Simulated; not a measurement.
Input, command and steps of a relaxation.

```yaml
crystal:
  lattice:
    - [1.9727199418, 1.1389503894, 7.6380730168]
    - [-1.9727199418, 1.1389503894, 7.6380730168]
    - [0.0, -2.2779007788, 7.6380730168]
  atoms:
    - { symbol: Si, position: [0.0, 0.0, 0.0] }
    - { symbol: Te, position: [0.7484, 0.7484, 0.7484] }
    - { symbol: Te, position: [0.5849, 0.5849, 0.5849] }
basis:
  ecutwfc: 420
kpoints:
  mp_grid: { grid: [6, 6, 6] }
hamiltonian:
  xc: pbe
scf:
  occupations: { method: gaussian, width: 0.1 }
  lower_state_search: "off"
output:
  forces: true
  stress: true
  eigenvalues: true
relax:
  adjacent_minimum: "off"
  f_tol: 0.04
  max_steps: 70
  cell: { stress_tol: 0.4 }
```

```bash
dft run input.yaml --threads 1 --pin off --max-ram 2560MiB --backend cpu --events-out ev --progress --plain --runs-dir out
```

The calculation used DFT PBE, scalar-relativistic, plane waves, PAW.

Of 10 frames 10 are shown, positions in Å and forces in eV/Å; the SCF threshold varies from step to step. Steps run on the plane waves of an earlier cell, with a Pulay correction in the pressure. The basis is chosen afresh for the last frame, the zero of the energies, and at times for earlier ones too; energy and pressure step there, also at an unchanged geometry. The mark taken_back stands on steps that the optimiser undid.

```xyz
3
Lattice="1.9727 1.1389 7.6381 -1.9727 1.1389 7.6381 0.0000 -2.2779 7.6381" Properties=species:S:1:pos:R:3:forces:R:3 pbc="T T T" step=1 free_energy_over_end_meV_per_atom=157.20 pressure_GPa=-5.40
Si    0.0000    0.0000    0.0000    0.0000    0.0000    0.0069
Te    0.0000    0.0000   17.1490    0.0000    0.0000   -0.6129
Te    0.0000    0.0000   13.4025    0.0000    0.0000    0.6060
3
Lattice="1.8766 1.0835 7.3616 -1.8766 1.0835 7.3616 0.0000 -2.1669 7.3616" Properties=species:S:1:pos:R:3:forces:R:3 pbc="T T T" step=2 free_energy_over_end_meV_per_atom=54.11 pressure_GPa=-1.46
Si    0.0000    0.0000    0.0006    0.0000    0.0000    0.0053
Te    0.0000    0.0000   16.5248    0.0000    0.0000    0.0541
Te    0.0000    0.0000   12.9201    0.0000    0.0000   -0.0594
3
Lattice="1.8164 1.0487 6.9879 -1.8164 1.0487 6.9879 0.0000 -2.0974 6.9879" Properties=species:S:1:pos:R:3:forces:R:3 pbc="T T T" step=3 free_energy_over_end_meV_per_atom=34.86 pressure_GPa=0.79
Si    0.0000    0.0000    0.0013    0.0000    0.0000    0.0097
Te    0.0000    0.0000   15.8233    0.0000    0.0000    0.1120
Te    0.0000    0.0000   12.1263    0.0000    0.0000   -0.1217
3
Lattice="1.8302 1.0567 6.9128 -1.8302 1.0567 6.9128 0.0000 -2.1134 6.9128" Properties=species:S:1:pos:R:3:forces:R:3 pbc="T T T" step=4 free_energy_over_end_meV_per_atom=31.46 pressure_GPa=0.03
Si    0.0000    0.0000    0.0020    0.0000    0.0000    0.0145
Te    0.0000    0.0000   15.6781    0.0000    0.0000   -0.0861
Te    0.0000    0.0000   11.9704    0.0000    0.0000    0.0715
3
Lattice="1.9009 1.0975 6.5374 -1.9009 1.0975 6.5374 0.0000 -2.1950 6.5374" Properties=species:S:1:pos:R:3:forces:R:3 pbc="T T T" step=5 free_energy_over_end_meV_per_atom=13.32 pressure_GPa=-1.35
Si    0.0000    0.0000    0.0054    0.0000    0.0000    0.0431
Te    0.0000    0.0000   14.8839    0.0000    0.0000   -0.1139
Te    0.0000    0.0000   11.2597    0.0000    0.0000    0.0708
3
Lattice="1.9127 1.1043 6.1719 -1.9127 1.1043 6.1719 0.0000 -2.2086 6.1719" Properties=species:S:1:pos:R:3:forces:R:3 pbc="T T T" step=6 free_energy_over_end_meV_per_atom=2.12 pressure_GPa=0.62
Si    0.0000    0.0000    0.0107    0.0000    0.0000    0.0389
Te    0.0000    0.0000   14.1201    0.0000    0.0000   -0.0941
Te    0.0000    0.0000   10.5563    0.0000    0.0000    0.0552
3
Lattice="1.9912 1.1496 5.7972 -1.9912 1.1496 5.7972 0.0000 -2.2992 5.7972" Properties=species:S:1:pos:R:3:forces:R:3 pbc="T T T" step=7 free_energy_over_end_meV_per_atom=14.99 pressure_GPa=0.87 taken_back
Si    0.0000    0.0000    0.0163    0.0000    0.0000    0.0584
Te    0.0000    0.0000   13.2966    0.0000    0.0000    0.0418
Te    0.0000    0.0000    9.8751    0.0000    0.0000   -0.1003
3
Lattice="1.9462 1.1237 6.1849 -1.9462 1.1237 6.1849 0.0000 -2.2473 6.1849" Properties=species:S:1:pos:R:3:forces:R:3 pbc="T T T" step=8 free_energy_over_end_meV_per_atom=7.60 pressure_GPa=-0.14 taken_back
Si    0.0000    0.0000    0.0172    0.0000    0.0000   -0.0612
Te    0.0000    0.0000   14.0815    0.0000    0.0000    0.4329
Te    0.0000    0.0000   10.6404    0.0000    0.0000   -0.3717
3
Lattice="1.9336 1.1163 6.1190 -1.9336 1.1163 6.1190 0.0000 -2.2327 6.1190" Properties=species:S:1:pos:R:3:forces:R:3 pbc="T T T" step=9 free_energy_over_end_meV_per_atom=-0.55 pressure_GPa=0.17
Si    0.0000    0.0000    0.0151    0.0000    0.0000    0.0003
Te    0.0000    0.0000   13.9950    0.0000    0.0000   -0.0197
Te    0.0000    0.0000   10.4652    0.0000    0.0000    0.0194
3
Lattice="1.9336 1.1163 6.1190 -1.9336 1.1163 6.1190 0.0000 -2.2327 6.1190" Properties=species:S:1:pos:R:3:forces:R:3 pbc="T T T" step=10 free_energy_over_end_meV_per_atom=0.00 pressure_GPa=0.16
Si    0.0000    0.0000    0.0151    0.0000    0.0000    0.0003
Te    0.0000    0.0000   13.9950    0.0000    0.0000   -0.0197
Te    0.0000    0.0000   10.4652    0.0000    0.0000    0.0194
```

The start puts this composition into another compound's structure type, which needn't suit it. At the end the space group is R3m (tolerance 0.05 Å).

The run took 80 s on 1 thread of Arm Neoverse V1, with other jobs on the host, peak memory 0.4 GiB.

The k mesh is coarse. The cell holds layers, and where no dispersion correction was added their binding is poorly described.